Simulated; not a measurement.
# How much does Zn in Au(111), 2x2 scatter?, part 2 of 3

How strong a scatterer is Zn in Au(111), 2x2, and does relaxation matter?

unnamed code; plane-wave DFT, PBE, PAW files; ballistic transport by layer matching (Landauer), zero bias; PAW set soft_1 (the session's first sound run).

So far, resistivity per at.% scaled from this dense plane, with the factor 3/4 for isotropic scattering (µΩ cm): step 3 (resistance at ideal sites) 0.800.

## 4. Relaxing the neighbours

The neighbours of the defect are let go while the lead's layers stay on their sites, since a lead must repeat to 0.01 Å.

This step: plane-wave DFT, PBE, PAW files; relaxation with the lead's layers held; PAW set soft_1.

Contents of input.yaml:

```yaml
crystal:
  lattice:
    - [5.7675164607, 0.0, 0.0]
    - [-2.8837582304, 4.9948157718, 0.0]
    - [-1.4418791152, 0.8324692953, 25.9003660885]
  atoms:
    - { symbol: Au, position: [0.0075757576, 0.9924242424, 0.0454545455] }
    - { symbol: Au, position: [0.0075757576, 0.4924242424, 0.0454545455] }
    - { symbol: Au, position: [0.5075757576, 0.9924242424, 0.0454545455] }
    - { symbol: Au, position: [0.5075757576, 0.4924242424, 0.0454545455] }
    - { symbol: Au, position: [0.1893939394, 0.3106060606, 0.1363636364] }
    - { symbol: Au, position: [0.1893939394, 0.8106060606, 0.1363636364] }
    - { symbol: Au, position: [0.6893939394, 0.3106060606, 0.1363636364] }
    - { symbol: Au, position: [0.6893939394, 0.8106060606, 0.1363636364] }
    - { symbol: Au, position: [0.3712121212, 0.1287878788, 0.2272727273] }
    - { symbol: Au, position: [0.3712121212, 0.6287878788, 0.2272727273] }
    - { symbol: Au, position: [0.8712121212, 0.1287878788, 0.2272727273] }
    - { symbol: Au, position: [0.8712121212, 0.6287878788, 0.2272727273] }
    - { symbol: Au, position: [0.053030303, 0.946969697, 0.3181818182] }
    - { symbol: Au, position: [0.053030303, 0.446969697, 0.3181818182] }
    - { symbol: Au, position: [0.553030303, 0.946969697, 0.3181818182] }
    - { symbol: Au, position: [0.553030303, 0.446969697, 0.3181818182] }
    - { symbol: Au, position: [0.2348484848, 0.2651515152, 0.4090909091] }
    - { symbol: Au, position: [0.2348484848, 0.7651515152, 0.4090909091] }
    - { symbol: Au, position: [0.7348484848, 0.2651515152, 0.4090909091] }
    - { symbol: Au, position: [0.7348484848, 0.7651515152, 0.4090909091] }
    - { symbol: Zn, position: [0.4166666667, 0.0833333333, 0.5] }
    - { symbol: Au, position: [0.4166666667, 0.5833333333, 0.5] }
    - { symbol: Au, position: [0.9166666667, 0.0833333333, 0.5] }
    - { symbol: Au, position: [0.9166666667, 0.5833333333, 0.5] }
    - { symbol: Au, position: [0.0984848485, 0.9015151515, 0.5909090909] }
    - { symbol: Au, position: [0.0984848485, 0.4015151515, 0.5909090909] }
    - { symbol: Au, position: [0.5984848485, 0.9015151515, 0.5909090909] }
    - { symbol: Au, position: [0.5984848485, 0.4015151515, 0.5909090909] }
    - { symbol: Au, position: [0.2803030303, 0.2196969697, 0.6818181818] }
    - { symbol: Au, position: [0.2803030303, 0.7196969697, 0.6818181818] }
    - { symbol: Au, position: [0.7803030303, 0.2196969697, 0.6818181818] }
    - { symbol: Au, position: [0.7803030303, 0.7196969697, 0.6818181818] }
    - { symbol: Au, position: [0.4621212121, 0.0378787879, 0.7727272727] }
    - { symbol: Au, position: [0.4621212121, 0.5378787879, 0.7727272727] }
    - { symbol: Au, position: [0.9621212121, 0.0378787879, 0.7727272727] }
    - { symbol: Au, position: [0.9621212121, 0.5378787879, 0.7727272727] }
    - { symbol: Au, position: [0.1439393939, 0.8560606061, 0.8636363636] }
    - { symbol: Au, position: [0.1439393939, 0.3560606061, 0.8636363636] }
    - { symbol: Au, position: [0.6439393939, 0.8560606061, 0.8636363636] }
    - { symbol: Au, position: [0.6439393939, 0.3560606061, 0.8636363636] }
    - { symbol: Au, position: [0.3257575758, 0.1742424242, 0.9545454545] }
    - { symbol: Au, position: [0.3257575758, 0.6742424242, 0.9545454545] }
    - { symbol: Au, position: [0.8257575758, 0.1742424242, 0.9545454545] }
    - { symbol: Au, position: [0.8257575758, 0.6742424242, 0.9545454545] }
kpoints:
  mp_grid: { grid: [5, 5, 1] }
hamiltonian:
  xc: pbe
  pseudopotentials: { kind: paw, paw: { folder: soft_1 } }
scf:
  occupations: { method: fermi_dirac, width: 0.1 }
relax:
  f_tol: 0.03
  max_steps: 40
  constraints:
    - { sites: [0, 1, 2, 3, 4, 5, 6, 7, 8, 9, 10, 11, 32, 33, 34, 35, 36, 37, 38, 39, 40, 41, 42, 43] }
```

Command:

```bash
> dft run input.yaml --threads 4 --pin off --max-ram 15360MiB --backend cpu --events-out ev --progress --plain --runs-dir out
```

Numbers of over 12 decimals in the logs are rounded to 6 here.

Output:

```text
[...]
Crystal: 44 atoms, lattice volume = 746.130 Å³
Basis set: ecut = 420 eV, 14649 PW (Γ), exchange–correlation on 80×80×360 points (8 copies of the dense FFT grid, shifted against one another)
Bands: 498, of which v1, the nominal top of the filled ones, is band 415 counted from 1 (414 counted from 0)
Symmetry: 4 space group operations
[...]
k-points: 9 of 25
[...]
SCF iter   1: F=—  HF=-568834.552179 eV  |F-HF|=—  |Δ(HF+E_count)|=         —  Δρ=7.50e-2  dr2=5.24e1  ethr=3.10e-3  ⟨swp⟩=5.2  Hψ=15726  notcnv=0  defer=68
[...]
SCF iter  11: F=-568820.368675 eV  HF=-568820.368678 eV  |F-HF|=3.29e-6  |Δ(HF+E_count)|=   3.92e-7  Δρ=1.14e-5  dr2=3.73e-6  ethr=2.71e-9  ⟨swp⟩=2.7  Hψ=9161  notcnv=0
SCF 1 converged in 11 iterations: F = -568820.368675 eV  dr2 = 3.73e-6
[...]
relax step   1: F+E_penalty+E_count = -568820.36867463 eV  Δ(F+E_penalty+E_count) = +0.000e0 eV  max|allowed force component| = 3.012e-1 eV/Å  Δτ_max = 0.0000 Å  (11 SCF iters, dr2 threshold 2.25e-5 eV, accepted)
[...]
iter 1 solved again at ethr=6.34e-5 eV; its pass at ethr=3.10e-3 eV (dr2=5.25e-1 eV) is discarded
[...]
SCF iter   8: F=-568820.359928 eV  HF=-568820.359929 eV  |F-HF|=8.88e-7  |Δ(HF+E_count)|=   1.51e-7  Δρ=6.99e-6  dr2=1.07e-6  ethr=6.84e-10  ⟨swp⟩=3.0  Hψ=10440  notcnv=0
SCF 2 converged in 8 iterations: F = -568820.359928 eV  dr2 = 1.07e-6
[...]
relax step   2: F+E_penalty+E_count = -568820.35992780 eV  Δ(F+E_penalty+E_count) = +8.747e-3 eV  max|allowed force component| = 3.254e-1 eV/Å  Δτ_max = 0.1073 Å  (8 SCF iters, dr2 threshold 5.67e-6 eV, rejected (line search))
SCF iter   1: F=—  HF=-568820.432391 eV  |F-HF|=—  |Δ(HF+E_count)|=         —  Δρ=2.17e-3  dr2=8.29e-2  ethr=1.32e-4  ⟨swp⟩=5.0  Hψ=9198  notcnv=0  defer=534
[...]
SCF iter  10: F=-568820.424455 eV  HF=-568820.424455 eV  |F-HF|=5.59e-9  |Δ(HF+E_count)|=   4.42e-9  Δρ=4.83e-7  dr2=6.76e-9  ethr=1.21e-11  ⟨swp⟩=3.0  Hψ=10360  notcnv=0
SCF 3 converged in 10 iterations: F = -568820.424455 eV  dr2 = 6.76e-9
[...]
relax step   3: F+E_penalty+E_count = -568820.42445505 eV  Δ(F+E_penalty+E_count) = -5.578e-2 eV  max|allowed force component| = 6.173e-2 eV/Å  Δτ_max = 0.0537 Å  (10 SCF iters, accepted)
SCF iter   1: F=—  HF=-568820.424631 eV  |F-HF|=—  |Δ(HF+E_count)|=         —  Δρ=2.60e-4  dr2=1.47e-3  ethr=1.48e-6  ⟨swp⟩=4.4  Hψ=8185  notcnv=0  defer=537
[...]
SCF iter   7: F=-568820.425310 eV  HF=-568820.425310 eV  |F-HF|=1.94e-8  |Δ(HF+E_count)|=   1.14e-8  Δρ=1.04e-6  dr2=2.51e-8  ethr=1.21e-11  ⟨swp⟩=2.0  Hψ=12544  notcnv=0
SCF 4 converged in 7 iterations: F = -568820.425310 eV  dr2 = 2.51e-8
relax step   4: F+E_penalty+E_count = -568820.42530990 eV  Δ(F+E_penalty+E_count) = -8.548e-4 eV  max|allowed force component| = 4.232e-3 eV/Å  Δτ_max = 0.0112 Å  (7 SCF iters, accepted)
SCF converged after 7 iterations
Free energy (F): -568820.425310 eV
[...]
Internal energy: -568819.895603 eV  (E = F + TS)
E sigma→0 (E₀):  -568820.160457 eV
Entropy (-TS):   -0.529707 eV (-12.039 meV/atom)
Fermi energy:    20.447054 eV
[...]
--- Forces (eV/Å), atoms counted from 1 ---
  atom   1  Au     0.00149599     0.00171450     0.00384716
  atom   2  Au     0.00138929    -0.00080211    -0.01113089
  atom   3  Au    -0.00178768     0.00103212     0.00803446
  atom   4  Au    -0.00073680    -0.00215282     0.00384716
  atom   5  Au    -0.00530319     0.00306180     0.01040707
  atom   6  Au    -0.00334488    -0.00814569     0.00203955
  atom   7  Au     0.00538194     0.00696960     0.00203955
  atom   8  Au     0.00313505    -0.00181002    -0.01424551
  atom   9  Au     0.00360547    -0.00208162     0.02419991
  atom  10  Au     0.00157912     0.00311038     0.07100818
  atom  11  Au    -0.00190411    -0.00292275     0.07100818
  atom  12  Au    -0.00231125     0.00133440     0.07401244
  atom  13  Au     0.00170624     0.00150055     0.00015857
  atom  14  Au     0.00036242    -0.00020924     0.00207878
  atom  15  Au    -0.00184352     0.00106436     0.00027273
  atom  16  Au    -0.00044639    -0.00222792     0.00015857
  atom  17  Au     0.00267965    -0.00154710    -0.00233732
  atom  18  Au     0.00042382     0.00423213    -0.00098039
  atom  19  Au    -0.00345322    -0.00248311    -0.00098039
  atom  20  Au    -0.00097584     0.00056340    -0.00108531
  atom  21  Zn     0.00000000     0.00000000     0.00000000
  atom  22  Au     0.00000000     0.00000000     0.00000000
  atom  23  Au     0.00000000     0.00000000     0.00000000
  atom  24  Au     0.00000000     0.00000000     0.00000000
  atom  25  Au     0.00345322     0.00248311     0.00098039
  atom  26  Au     0.00097584    -0.00056340     0.00108531
  atom  27  Au    -0.00267965     0.00154710     0.00233732
  atom  28  Au    -0.00042382    -0.00423213     0.00098039
  atom  29  Au     0.00184352    -0.00106436    -0.00027273
  atom  30  Au     0.00044639     0.00222792    -0.00015857
  atom  31  Au    -0.00170624    -0.00150055    -0.00015857
  atom  32  Au    -0.00036242     0.00020924    -0.00207878
  atom  33  Au    -0.00360547     0.00208162    -0.02419991
  atom  34  Au    -0.00157912    -0.00311038    -0.07100818
  atom  35  Au     0.00190411     0.00292275    -0.07100818
  atom  36  Au     0.00231125    -0.00133440    -0.07401244
  atom  37  Au    -0.00538194    -0.00696960    -0.00203955
  atom  38  Au    -0.00313505     0.00181002     0.01424551
  atom  39  Au     0.00530319    -0.00306180    -0.01040707
  atom  40  Au     0.00334488     0.00814569    -0.00203955
  atom  41  Au     0.00178768    -0.00103212    -0.00803446
  atom  42  Au     0.00073680     0.00215282    -0.00384716
  atom  43  Au    -0.00149599    -0.00171450    -0.00384716
  atom  44  Au    -0.00138929     0.00080211     0.01113089
  max |Σ_I F_I| component: 6.94e-18 eV/Å
--- Relaxed structure (4 steps of the walk, 3 accepted, 0 SCFs on fresh bases) ---
  F+E_penalty+E_count = -568820.42530990 eV   max|allowed force component| = 4.232e-3 eV/Å
  atoms:
    - { symbol: Au, position: [0.00757576, 0.992424, 0.045455] }
    - { symbol: Au, position: [0.00757576, 0.492424, 0.045455] }
    - { symbol: Au, position: [0.507576, 0.992424, 0.045455] }
    - { symbol: Au, position: [0.507576, 0.492424, 0.045455] }
    - { symbol: Au, position: [0.189394, 0.310606, 0.1363636364] }
    - { symbol: Au, position: [0.189394, 0.810606, 0.136364] }
    - { symbol: Au, position: [0.689394, 0.310606, 0.136364] }
    - { symbol: Au, position: [0.689394, 0.810606, 0.136364] }
    - { symbol: Au, position: [0.371212, 0.128788, 0.227273] }
    - { symbol: Au, position: [0.371212, 0.628788, 0.227273] }
    - { symbol: Au, position: [0.871212, 0.128788, 0.227273] }
    - { symbol: Au, position: [0.871212, 0.628788, 0.227273] }
    - { symbol: Au, position: [0.054110, 0.947350, 0.318665] }
    - { symbol: Au, position: [0.053198, 0.446802, 0.319090] }
    - { symbol: Au, position: [0.552762, 0.947238, 0.318709] }
    - { symbol: Au, position: [0.552650, 0.445890, 0.318665] }
    - { symbol: Au, position: [0.236721, 0.263279, 0.411125] }
    - { symbol: Au, position: [0.236846, 0.768275, 0.411142] }
    - { symbol: Au, position: [0.731725, 0.263154, 0.411142] }
    - { symbol: Au, position: [0.734839, 0.765161, 0.408815] }
    - { symbol: Zn, position: [0.416667, 0.083333, 0.500000] }
    - { symbol: Au, position: [0.416667, 0.583333, 0.500000] }
    - { symbol: Au, position: [0.916667, 0.083333, 0.500000] }
    - { symbol: Au, position: [0.916667, 0.583333, 0.500000] }
    - { symbol: Au, position: [0.101609, 0.903512, 0.588858] }
    - { symbol: Au, position: [0.098494, 0.401506, 0.591185] }
    - { symbol: Au, position: [0.596612, 0.903388, 0.588875] }
    - { symbol: Au, position: [0.596488, 0.398391, 0.588858] }
    - { symbol: Au, position: [0.280571, 0.219429, 0.681291] }
    - { symbol: Au, position: [0.280683, 0.720777, 0.681335] }
    - { symbol: Au, position: [0.779223, 0.219317, 0.681335] }
    - { symbol: Au, position: [0.780135, 0.719865, 0.680910] }
    - { symbol: Au, position: [0.462121, 0.037879, 0.772727] }
    - { symbol: Au, position: [0.462121, 0.537879, 0.772727] }
    - { symbol: Au, position: [0.962121, 0.037879, 0.772727] }
    - { symbol: Au, position: [0.962121, 0.537879, 0.772727] }
    - { symbol: Au, position: [0.143939, 0.856061, 0.863636] }
    - { symbol: Au, position: [0.143939, 0.356061, 0.863636] }
    - { symbol: Au, position: [0.643939, 0.856061, 0.863636] }
    - { symbol: Au, position: [0.643939, 0.356061, 0.863636] }
    - { symbol: Au, position: [0.325758, 0.174242, 0.954545] }
    - { symbol: Au, position: [0.325758, 0.674242, 0.954545] }
    - { symbol: Au, position: [0.825758, 0.174242, 0.954545] }
    - { symbol: Au, position: [0.825758, 0.674242, 0.954545] }
```

Run time: 5.3 min. Hardware: 4 threads of Arm Neoverse V1, shared host; peak memory 6.5 GiB.

The steps of the relaxation:

```tsv
step	energy less that of the first step (eV)	largest force component (eV/Å)
1	0.0000	0.3012
2	0.0087	0.3254
3	-0.0558	0.0617
4	-0.0566	0.0042
```

Relaxation step 2 was tried and not accepted.

Forces are held to the 4 operations that the run works with; a distortion that breaks them can't arise in this run.

The atoms that moved most (Å):

```tsv
atom	dx	dy	dz	length
Au18	0.000	0.017	0.053	0.056
Au19	-0.015	-0.008	0.053	0.056
Au28	0.000	-0.017	-0.053	0.056
Au25	0.015	0.008	-0.053	0.056
Au17	0.013	-0.008	0.053	0.055
Au27	-0.013	0.008	-0.053	0.055
Au14	0.000	0.000	0.024	0.024
Au32	0.000	0.000	-0.024	0.024
```

Numbers from this step:

```yaml
free_energy: -568820.4253 eV
energy_at_zero_smearing: -568820.1605 eV
```

The largest force component on a free atom ends at 0.0042 eV/Å, under the tolerance of 0.03, after 4 steps.

(Continued in part 3 of 3.)

[Logs are printed without paths, hosts, clocks, repeated set-up lines and the standing remarks that a program may print on its own settings, such as how far it seeks lower states.]

[Hosts, paths, dates, database ids (printed as entryN), source tags and the programs' standing remarks are cut or masked in the printed files.]
